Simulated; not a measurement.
## GdSi (FeB-type structure)

The computed numbers are results of PBE+U (U_eff = 6 eV on Gd 4f), scalar-relativistic (collinear spin) in a plane-wave PAW code at 420 eV, Γ-centred 4×6×4 mesh, 0.05 eV Gaussian smearing; PAW files: the program's generated set soft_2.

```
Gd Si
1.0
     7.99306    0.00000    0.00000
     0.00000    3.88356    0.00000
     0.00000    0.00000    5.77882
Gd Si
4 4
Cartesian
  6.5639 0.9709 0.6653
  2.5674 0.9709 2.2241
  1.4291 2.9127 5.1135
  5.4257 2.9127 3.5547
  -0.2903 0.9709 3.6084
  3.7062 0.9709 5.0598
  8.2834 2.9127 2.1704
  4.2868 2.9127 0.7190
```

The start was a prototype's sites filled with these elements; the Crystallography Open Database holds the compound in this structure.

The geometry is fixed. Moments are started on Gd in several ways. Signs follow the order of those atoms.

The starts:
- ferromagnetic
- no spin polarisation
- antiferromagnetic in the cell, signs ++--
- antiferromagnetic in the cell, signs +-+-
- antiferromagnetic in the cell, signs +--+

**Question.** Which start ends lowest?

**Answer.** Lowest: ferromagnetic.

```csv
start,largest typed moment (μB),ΔE (meV/atom),gap on the mesh (eV),P (GPa),final spin moments (μB)
ferromagnetic,7.87*,0.0,metal,0.0,Gd 7.15
no spin polarisation,0.00,4309.4,metal,7.0,none
"antiferromagnetic in the cell, signs ++--",7.00*,15.5,metal,0.1,"Gd 7.10, -7.10"
"antiferromagnetic in the cell, signs +-+-",7.00*,11.1,metal,0.1,"Gd 7.12, -7.12"
"antiferromagnetic in the cell, signs +--+",7.00*,9.4,metal,0.1,"Gd 7.13, -7.13"
```

A star marks runs that didn't start from the typed moments alone: they went on from the state of an earlier run.

The program noted a lower state or an instability beside: antiferromagnetic in the cell, signs ++--; antiferromagnetic in the cell, signs +-+-; antiferromagnetic in the cell, signs +--+. The lower rows of the table may be what it saw.

The atoms aren't at rest in: no spin polarisation (forces up to 0.90 eV/Å); antiferromagnetic in the cell, signs ++-- (forces up to 0.09 eV/Å); antiferromagnetic in the cell, signs +-+- (forces up to 0.12 eV/Å); antiferromagnetic in the cell, signs +--+ (forces up to 0.14 eV/Å), so relaxing would lower these rows.

The row without spin polarisation prices the pairing of the open shell's electrons, in one of several fillings that the shell can take under U, not a magnetic ordering energy.

Only orders that fit these small cells were tried, so the real crystal's order may be another.

No spin–orbit coupling, a notable omission for heavy elements. Site moments are of spin, integrated over atomic spheres.

The open shells may stand above their lowest state.

Among the collinear states computed, ferromagnetic alignment is lowest, with the antiferromagnetic patterns 9.4 to 15.5 meV/atom above it. The Gd moment barely depends on the order, as expected for a half-filled, localised 4f shell whose spins are held parallel by intra-atomic exchange. The small excess over the 4f spin probably comes from polarised Gd 5d states. It is largest in the ferromagnet and shrinks steadily as the energy rises through the antiferromagnetic rows, which suggests that 4f–5d exchange and the conduction electrons carry the coupling between sites.

The ferromagnetic preference disagrees with experiment: GdSi is known as an antiferromagnet with an incommensurate modulation. Such a wave, favoured by the conduction electrons' response at a finite wavevector, has no counterpart among the commensurate patterns compared here, which is the likely cause of the discrepancy. The results therefore support robust local moments in a metal, but not a ferromagnetic ground state for the compound.

Cost: 7 of the runs behind this (inputs of 8 atoms) took 19 s to 4.6 min of wall time each (median 29 s), on 4 threads of Arm Neoverse V2. For example: PBE+U single point (5 runs), 19 s to 4.6 min each; PBE+U fixed-volume relaxation, 55 s. Launch command: `dft run input.yaml --threads 4 --pin off --max-ram 8192MiB --backend cpu --events-out ev --progress --plain --runs-dir out`. This isn't a like-for-like benchmark. The hosts were shared with other jobs. The program was a development build.
